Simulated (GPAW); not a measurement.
Here is a GPAW 26.7.0 calculation.

Contents of run.py:

```python
from ase.io import read
from gpaw import PW
from gpaw.dft import DFT

atoms = read('POSCAR')

dft = DFT(atoms,
          mode=PW(600),
          xc='PBE',
          kpts={'size': (8, 8, 8), 'gamma': True},
          occupations={'name': 'fermi-dirac', 'width': 0.05},
          nbands=19,
          convergence={'density': 1e-05, 'energy': 1e-05},
          maxiter=150,
          txt='gpaw.txt')
print(f'Energy: {dft.calculate_energy():.6f} eV')
print('Forces (eV/A):')
print(dft.calculate_forces().round(4))
print('Stress (eV/A^3):', dft.calculate_stress().round(6))
dft.write_gpw_file('gs.gpw')
```

File POSCAR:

```
TiP
1.0
    0.0000000000      2.7753000000      2.7753000000
    2.7753000000      0.0000000000      2.7753000000
    2.7753000000      2.7753000000      0.0000000000
Ti P
1 1
Direct
    0.5000000000      0.5000000000      0.5000000000
    0.2500000000      0.2500000000      0.2500000000
```

Potentials or basis: GPAW PAW data sets (gpaw-data 1.2.1), pw.

The run is started by

```sh
$ OMP_NUM_THREADS=1 python run.py
```

Task: Estimate the band gap on the k mesh.

Result: None (metal or under the smearing width).

Task: Estimate the pressure.

Result: -0.1 GPa.

Run time: the PBE single point behind this (2 atoms in its input) needed 20 s on one thread of Arm Neoverse V1. The host was shared with other jobs, which can slow a run.
